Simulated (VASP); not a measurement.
# PbS2 (R3m) in VASP: a series of runs

The runs below take PbS2 through single point, with PBE, HSE06.

All numbers are computed with VASP 6.6.1; they aren't measurements. Logs are shortened: lines on timing, memory, paths and dates and some standing lists are left out, and cuts for length are marked.

## 1. Starting point

The structure is trigonal, space group R3m (No. 160). Conventional cell: a = 3.831 Å, b = 3.831 Å, c = 16.217 Å, α = 90.00°, β = 90.00°, γ = 120.00°. Pb (site symmetry 3m) has 6 S at 2.76 to 2.80 Å as nearest neighbours. S (site symmetry 3m) has 3 Pb at 2.80 Å and 3 S at 3.01 Å as nearest neighbours. Around S (site symmetry 3m) lie 3 Pb at 2.76 Å and 3 S at 3.01 Å.

The cell was built by a generator and needn't be a form met in nature.

## 2. Single point, PBE, collinear spin, zero start

INCAR

```
PREC = Accurate ; ENCUT = 520
EDIFF = 1E-6 ; ISMEAR = -1
SIGMA = 0.02 ; LREAL = False
LASPH = True ; NELM = 150
ALGO = Normal ; ISIF = 2
LWAVE = False ; LCHARG = False
ISPIN = 2 ; MAGMOM = 0 0 0
LORBIT = 11 ; GGA = PE
NBANDS = 24
```

KPOINTS

```
regular mesh
0
Gamma
  6 6 6
```

POSCAR

```
PbS2
1.0
    1.9156248489      1.1059865221      5.4056713763
   -1.9156248489      1.1059865221      5.4056713763
    0.0000000000     -2.2119730443      5.4056713763
Pb S
1 2
Direct
   -0.0012367131     -0.0012367131     -0.0012367131
    0.4378043362      0.4378043362      0.4378043362
    0.2300990436      0.2300990436      0.2300990436
```

Potentials or basis: VASP PAW PBE potentials, release 64 (Pb_d, S).

The run is started by

```bash
> cat potpaw_PBE.64/Pb_d/POTCAR potpaw_PBE.64/S/POTCAR > POTCAR
> mpirun -np 1 vasp_std > vasp.out
```

OUTCAR:

```text
PREC = Accurate
   ENCUT = 520
   EDIFF = 1E-6
   ISMEAR = -1
   LREAL = False
   LASPH = True
   NELM = 150
   ISIF = 2
   ISPIN = 2
   LORBIT = 11
   GGA = PE

 ion  position               nearest neighbor table
   1  0.999  0.999  0.999-   3 2.76   3 2.76   3 2.76   2 2.80   2 2.80   2 2.80
   2  0.438  0.438  0.438-   1 2.80   1 2.80   1 2.80
   3  0.230  0.230  0.230-   1 2.76   1 2.76   1 2.76

  LATTYP: Found a trigonal (rhomboedric) cell.
 ALAT       =     5.8407283602
 COS(alpha) =     0.7848621113

  Lattice vectors:

 A1 = (   1.9156248489,   1.1059865221,   5.4056713763)
 A2 = (  -1.9156248489,   1.1059865221,   5.4056713763)
 A3 = (   0.0000000000,  -2.2119730443,   5.4056713763)

Analysis of symmetry for initial positions (statically):
=====================================================================
 Subroutine PRICEL returns:
 Original cell was already a primitive cell.

 Routine SETGRP: Setting up the symmetry group for a
 trigonal (rhombohedral) supercell.

 Subroutine GETGRP returns: Found  6 space group operations
 (whereof  6 operations were pure point group operations)
 out of a pool of 12 trial point group operations.

The static configuration has the point symmetry C_3v.

Analysis of symmetry for dynamics (positions and initial velocities):
=====================================================================
 Subroutine PRICEL returns:
 Original cell was already a primitive cell.

 Routine SETGRP: Setting up the symmetry group for a
 trigonal (rhombohedral) supercell.

 Subroutine GETGRP returns: Found  6 space group operations
 (whereof  6 operations were pure point group operations)
 out of a pool of 12 trial point group operations.

The dynamic configuration has the point symmetry C_3v.

Analysis of structural, dynamic, and magnetic symmetry:
=====================================================================
 Subroutine PRICEL returns:
 Original cell was already a primitive cell.

 Routine SETGRP: Setting up the symmetry group for a
 trigonal (rhombohedral) supercell.

 Subroutine GETGRP returns: Found  6 space group operations
 (whereof  6 operations were pure point group operations)
 out of a pool of 12 trial point group operations.

The overall configuration has the point symmetry C_3v.

 Subroutine INISYM returns: Found  6 space group operations
 (whereof  6 operations are pure point group operations),
 and found     1 'primitive' translations

----------------------------------------------------------------------------------------

                                     Primitive cell

  volume of cell :      68.7165

  direct lattice vectors                    reciprocal lattice vectors
     1.915624849  1.105986522  5.405671376     0.261011440  0.150695025  0.061663633
    -1.915624849  1.105986522  5.405671376    -0.261011440  0.150695025  0.061663633
     0.000000000 -2.211973044  5.405671376     0.000000000 -0.301390050  0.061663633

  length of vectors
     5.840728360  5.840728360  5.840728360     0.307633493  0.307633493  0.307633493

  position of ions in fractional coordinates (direct lattice)
     0.998763287  0.998763287  0.998763287
     0.437804336  0.437804336  0.437804336
     0.230099044  0.230099044  0.230099044

  ion indices of the primitive-cell ions
   primitive index   ion index
                 1           1
                 2           2
                 3           3

----------------------------------------------------------------------------------------

 KPOINTS: regular mesh

Automatic generation of k-mesh.
 Grid dimensions read from file:
 generate k-points for:    6    6    6

 Generating k-lattice:

  Cartesian coordinates                     Fractional coordinates (reciprocal lattice)
     0.043501907  0.025115838  0.010277272     0.166666667  0.000000000 -0.000000000
    -0.043501907  0.025115838  0.010277272     0.000000000  0.166666667 -0.000000000
     0.000000000 -0.050231675  0.010277272    -0.000000000 -0.000000000  0.166666667

  Length of vectors
     0.051272249  0.051272249  0.051272249

  Shift w.r.t. Gamma in fractional coordinates (k-lattice)
     0.000000000  0.000000000  0.000000000

 Subroutine IBZKPT returns following result:
 ===========================================

 Found     32 irreducible k-points:

 Following reciprocal coordinates:
            Coordinates               Weight
  0.000000  0.000000  0.000000      1.000000
  0.166667 -0.000000 -0.000000      6.000000
  0.333333 -0.000000 -0.000000      6.000000
  0.500000  0.000000 -0.000000      3.000000
  0.166667  0.166667 -0.000000      6.000000
  0.333333  0.166667 -0.000000     12.000000
[... 16 lines left out ...]
  0.500000  0.500000  0.166667      6.000000
 -0.333333  0.500000  0.166667     12.000000
 [... further k-points ...]
   k-points           NKPTS =     32   k-points in BZ     NKDIM =     32   number of bands    NBANDS=     24
   number of dos      NEDOS =    301   number of ions     NIONS =      3
   total plane-waves  NPLWV = 110592
   dimension x,y,z NGX =    48 NGY =   48 NGZ =   48
   dimension x,y,z NGXF=    96 NGYF=   96 NGZF=   96
   ions per type =               1   2
   NGX,Y,Z   is equivalent  to a cutoff of  13.66, 13.66, 13.66 a.u.
   NGXF,Y,Z  is equivalent  to a cutoff of  27.32, 27.32, 27.32 a.u.
 SYSTEM =  unknown system
   PREC   = accura    normal or accurate (medium, high low for compatibility)
   ISTART =      0    job   : 0-new  1-cont  2-samecut
   ICHARG =      2    charge: 1-file 2-atom 10-const
   ISPIN  =      2    spin polarized calculation?
   LNONCOLLINEAR =      F non collinear calculations
   LSORBIT =      F    spin-orbit coupling
   LASPH  =      T    aspherical Exc in radial PAW
   ENCUT  =  520.0 eV  38.22 Ry    6.18 a.u.  10.86 10.86 10.86*2*pi/ulx,y,z
   NELM   =    150;   NELMIN=  2; NELMDL= -5     # of ELM steps
   EDIFF  = 0.1E-05   stopping-criterion for ELM
   LREAL  =      F    real-space projection
   EDIFFG = 0.1E-04   stopping-criterion for IOM
   NSW    =      0    number of steps for IOM
   IBRION =     -1    ionic relax: 0-MD 1-quasi-New 2-CG
   NFREE  =      0    steps in history (QN), initial steepest desc. (CG)
   ISIF   =      2    stress and relaxation
   ISYM   =      2    0-nonsym 1-usesym 2-fastsym
   POTIM  = 0.5000    time-step for ionic-motion
   TEBEG  =    0.0;   TEEND  =   0.0 temperature during run
   PSTRESS=    0.0 pullay stress
   NELECT =      26.0000    total number of electrons
   NUPDOWN=      -1.0000    fix difference up-down
   EMIN   =  10.00;   EMAX   =-10.00  energy-range for DOS
   EFERMI =   0.00;   METHOD = LEGACY
   ISMEAR =    -1;   SIGMA  =   0.02  broadening in eV -4-tet -1-fermi 0-gaus
   EFERMI_NEDOS =   21; number of points for ismear=-14 and -15
   IALGO  =     38    algorithm
   IMIX   =      4    mixing-type and parameters
     AMIX     =   0.40;   BMIX     =  1.00
     AMIX_MAG =   1.60;   BMIX_MAG =  1.00
  volume/ion in A,a.u.               =      22.91       154.57
  Fermi-wavevector in a.u.,A,eV,Ry     =   1.184074  2.237576 19.075797  1.402031
  Thomas-Fermi vector in A             =   2.320296
   LORBIT       =     11    0 simple, 1 ext, 2 COOP (PROOUT), +10 PAW based schemes
   GGA     = PE    functional components
   LHFCALC =     F    Hartree Fock is set to
   AEXX    =    0.0000 exact exchange contribution
   IVDW    =     0    specifies the selected vdW correction
   LEPSILON=     F    determine dielectric tensor
   LRPA    =     F    only Hartree local field effects (RPA)
 spin polarized calculation
  energy-cutoff  :      520.00
  volume of cell :       68.72
 maximum number of plane-waves:      1866
 NGX is ok and might be reduce to    48
   NGX = 21   NGY = 21   NGZ = 21

 number of electron      26.0000000 magnetization       0.0000999

 Free energy of the ion-electron system (eV)
  ---------------------------------------------------
  ext. energy  EPLUGINS =         0.00000000
  ---------------------------------------------------
  free energy    TOTEN  =       -11.23744900 eV

  energy without entropy =      -11.23290693  energy(sigma->0) =      -11.23517796

 E-fermi :   5.6050     XC(G=0):  -9.9457

 val. band max:        5.5667757534   @ k =   0.1667   0.1667  -0.0000
 cond. band min:       5.6125090339   @ k =   0.3333   0.1667  -0.0000
 fundamental gap:      0.0457332805
 Fermi energy:         5.6049530941

 spin component 1

 k-point     1 :       0.0000    0.0000    0.0000
  band No.  band energies     occupation
      1     -11.1552      1.00000
      2     -11.1552      1.00000
      3     -11.0840      1.00000
      4     -11.0404      1.00000
      5     -11.0404      1.00000
      6      -8.6139      1.00000
[... 16 lines left out ...]
     23      16.2014      0.00000
     24      16.7402      0.00000
[... 598 lines left out ...]
      2     -11.1920      1.00000
      3     -11.0769      1.00000
      4     -11.0590      1.00000
      5     -10.9959      1.00000
      6      -6.5485      1.00000
[... 16 lines left out ...]
     23      18.5955      0.00000
     24      19.2660      0.00000

 [... further k-points ...]

 spin component 2

 k-point     1 :       0.0000    0.0000    0.0000
  band No.  band energies     occupation
      1     -11.1552      1.00000
      2     -11.1552      1.00000
      3     -11.0840      1.00000
      4     -11.0404      1.00000
      5     -11.0404      1.00000
      6      -8.6139      1.00000
[... 16 lines left out ...]
     23      16.2014      0.00000
     24      16.7402      0.00000
[... 598 lines left out ...]
      2     -11.1920      1.00000
      3     -11.0769      1.00000
      4     -11.0590      1.00000
      5     -10.9959      1.00000
      6      -6.5485      1.00000
[... 16 lines left out ...]
     23      18.5955      0.00000
     24      19.2660      0.00000

 [... further k-points ...]
[... 5 lines left out ...]
  --------------------------------------------------------------------------------------
  -------------------------------------------------------------------------------------
  Total        1.0536767      1.0536767      0.9422362      0.0000000     -0.0000000      0.0000000
  in kB       24.5672620     24.5672620     21.9689431      0.0000000     -0.0000000      0.0000000
  external PRESSURE =      23.7011557 kB  Pullay stress =       0.0000000 kB

 VOLUME and BASIS-vectors are now :
 -----------------------------------------------------------------------------
  energy-cutoff  :      520.00
  volume of cell :       68.72
      direct lattice vectors                 reciprocal lattice vectors
     1.915624849  1.105986522  5.405671376     0.261011440  0.150695025  0.061663633
    -1.915624849  1.105986522  5.405671376    -0.261011440  0.150695025  0.061663633
     0.000000000 -2.211973044  5.405671376     0.000000000 -0.301390050  0.061663633

 POSITION                                       TOTAL-FORCE (eV/Angst)
 -----------------------------------------------------------------------------------
      0.00000     -0.00000     16.19696         0.000000     -0.000000      0.046535
      0.00000     -0.00000      7.09988         0.000000     -0.000000      0.148746
      0.00000     -0.00000      3.73152         0.000000      0.000000     -0.195281
 -----------------------------------------------------------------------------------
    total drift:                                0.000000      0.000000      0.000431

  FREE ENERGIE OF THE ION-ELECTRON SYSTEM (eV)
  ---------------------------------------------------
  free  energy   TOTEN  =       -11.2374490010 eV

  energy  without entropy=      -11.2329069277  energy(sigma->0) =      -11.23517796

 total charge

# of ion       s       p       d       tot
------------------------------------------
    1        1.310   0.708   9.871  11.889
    2        1.395   2.209   0.000   3.604
    3        1.391   2.225   0.000   3.617
--------------------------------------------------
tot          4.096   5.143   9.871  19.110

 magnetization (x)

# of ion       s       p       d       tot
------------------------------------------
    1        0.000   0.000   0.000   0.000
    2        0.000   0.000   0.000   0.000
    3        0.000   0.000   0.000   0.000
--------------------------------------------------
tot          0.000   0.000   0.000   0.000
```

Wall time 2.3 min (1 thread of AMD EPYC 9R45 (Zen 5), shared host); peak memory 0.4 GiB.

What came out:

```
Free energy                                           : -11.2374 eV
Pressure                                              : 2.4 GPa
Largest force                                         : 0.195 eV/Å
Band gap on the k mesh                                : none (metal or under the smearing width)
Net moment                                            : 0.00 μB per cell
Valence electrons inside the program's atomic spheres : Pb 11.89; S 3.60, 3.62
```

Forces in eV/Å, atoms in the order of the input:
```
Pb   0.000  0.000  0.047
S    0.000  0.000  0.149
S    0.000  0.000 -0.195
```

Stress tensor (GPa, compression positive):
```
2.46 0.00 0.00
0.00 2.46 0.00
0.00 0.00 2.20
```

Spin-orbit coupling is left out, which matters for the levels of Pb.

## 3. Single point, HSE06

POSCAR is that of step 2.

INCAR.step1

```
ALGO = Normal
EDIFF = 1E-5
ENCUT = 520
GGA = PE
ISIF = 2
ISMEAR = 0
LASPH = True
LCHARG = False
LREAL = False
LWAVE = True
NBANDS = 20
NELM = 100
PREC = Accurate
SIGMA = 0.5
```

INCAR.step2

```
ALGO = Normal
EDIFF = 1E-6
ENCUT = 520
GGA = PE
HFSCREEN = 0.2079
ISIF = 2
ISMEAR = 0
ISTART = 1
LASPH = True
LCHARG = False
LHFCALC = True
LREAL = False
LWAVE = False
NBANDS = 20
NELM = 100
PREC = Accurate
PRECFOCK = Normal
SIGMA = 0.5
```

KPOINTS

```
k-points
0
Gamma
  4 4 4
```

Potentials or basis: VASP PAW PBE potentials, release 64 (Pb_d, S).

The run is started by

```bash
> cat potpaw_PBE.64/Pb_d/POTCAR potpaw_PBE.64/S/POTCAR > POTCAR
> cp INCAR.step1 INCAR
> mpirun -np 1 vasp_std > vasp.out
> cp INCAR.step2 INCAR
> mpirun -np 1 vasp_std > vasp.out
```

Run time: 52 min. Hardware: 1 thread of AMD EPYC 9R45 (Zen 5), shared host; peak memory 0.4 GiB.

Results (log left out):

| Quantity | Value |
| --- | --- |
| Free energy | -13.6415 eV |
| Pressure | -0.3 GPa |
| Largest force | 0.222 eV/Å |
| Band gap on the k mesh | none (metal or under the smearing width) |

Forces on the atoms (eV/Å):
```
Pb   0.000  0.000  0.045
S    0.000  0.000 -0.222
S    0.000  0.000  0.177
```

Stress tensor (GPa, compression positive):
```
 0.56  0.00  0.00
 0.00  0.56  0.00
 0.00  0.00 -2.03
```

Levels at points of the mesh, in eV from the Fermi level:
| k point | band 10 | band 11 | band 12 | band 13 | band 14 | band 15 | band 16 | band 17 |
| --- | --- | --- | --- | --- | --- | --- | --- | --- |
| (0.00, 0.00, 0.00) | -1.70 | -1.32 | -1.32 | -1.07 | -0.67 | 5.34 | 5.38 | 5.38 |
| (0.50, 0.00, 0.00) | -3.17 | -2.53 | -2.36 | -2.18 | 0.50 | 2.81 | 5.36 | 6.58 |
| (0.50, 0.50, 0.00) | -3.62 | -3.29 | -2.19 | -0.58 | 1.10 | 4.01 | 4.85 | 5.48 |
| (0.50, 0.50, 0.50) | -2.19 | -2.19 | -0.62 | -0.62 | 1.46 | 4.30 | 4.99 | 4.99 |

Caveat: the k mesh is coarse (spacing up to 0.48 Å⁻¹), so the values aren't converged, least of all with exact exchange; the PAW data sets were made with another functional, which shifts forces and pressure a little.
